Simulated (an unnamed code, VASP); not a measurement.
One calculation of HCl (a cell with a defect), two programs

```
H Cl
1.0
    -2.69186    2.68920    5.38211
     2.68686   -2.68888    5.37944
     2.68949    2.68917   -0.00117
H Cl
4 4
Direct
  0.96581 0.99771 0.05604
  0.03975 0.46012 0.49327
  0.46078 0.01448 0.46978
  0.24307 0.18231 0.95979
  0.48018 0.52836 0.06749
  0.23720 0.68159 0.39987
  0.78093 0.25809 0.48412
  0.73896 0.78169 0.88466
```

Alike in both runs: task single point; functional PBE; k mesh 3 × 3 × 5; occupations gaussian, width 0.02 eV; no spin polarisation.

|  | VASP | unnamed code |
| --- | --- | --- |
| version | VASP 6.6.1 | unnamed code |
| potentials or method | VASP PAW PBE potentials, release 64 (H, Cl) | PAW, plane waves, scalar-relativistic |
| plane-wave cutoff (eV) | 520 | 420 |
| valence electrons in the cell | 32 | 32 |

|  | VASP | unnamed code | unnamed code less VASP |
| --- | --- | --- | --- |
| pressure (GPa) | -3.8 | -3.6 | +0.18 |
| largest component of the traceless stress (GPa) | 4.07 | 3.94 | -0.128 |
| rms of the force components (eV/Å) | 0.723 | 0.714 | -0.0092 |

The functional is the same, so the differences come from potentials, cutoffs and numerics.

Expect the measured gap to be larger: semilocal functionals such as PBE lack the derivative discontinuity.
